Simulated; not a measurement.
# Structure optimisation: hafnium, bcc

Method: DFT, PBE, plane waves (420 eV) with PAW, scalar-relativistic.

k-point mesh 12×12×12, Fermi-Dirac smearing 0.1 eV, no spin polarisation. Cell and atoms relax.

Starting structure:

```yaml
crystal:
  lattice:
    - [-1.7752869173, 1.7752869173, 1.7752869173]
    - [1.7752869173, -1.7752869173, 1.7752869173]
    - [1.7752869173, 1.7752869173, -1.7752869173]
  atoms:
    - { symbol: Hf, position: [0.0, 0.0, 0.0] }
hamiltonian:
  xc: pbe
  pseudopotentials:
    kind: paw
    paw:
      Hf: "pseudopotentials/Hf.paw"
basis:
  ecutwfc: 420
  fft_grid_basis: typed
kpoints:
  mp_grid: { grid: [12, 12, 12], shift: [0, 0, 0] }
magnetization:
  spin_polarized: false
scf:
  occupations: { method: fermi_dirac, width: 0.1 }
relax:
  max_steps: 60
  f_tol: 0.01
  cell: {}
output:
  write_density: true
  write_potential: true
  elf: true
  volumetric_format: npy
```

Problem. What cell does the relaxation end in?

Solution. Im-3m with a = 3.548 Å; 22.33 Å³ per atom against 22.38 at the start (-0.2 %).

Problem. How much energy does the relaxation gain?

Solution. 0.0 meV per atom.

Path of the relaxation (the plane waves are chosen anew near the end, which can shift the energy a little):

```
step  E − E(final) (meV/atom)  V (Å³/atom)  P (GPa)  max force (eV/Å)
   0                     0.03       22.380    -0.22             0.000
   1                    -0.02       22.329     0.00             0.000
   2                     0.00       22.329     0.00             0.000
```

Cost: the PBE relaxation behind this needed 8.5 s of wall time on one thread of Intel Xeon Platinum 8259CL (Skylake/Cascade Lake). Launch command: `dft run input.yaml --threads 1 --pin off --max-ram 3584MiB --backend cpu --events-out ev --progress --plain --runs-dir out`. The host was shared, so the time is rough. The program was a development build.
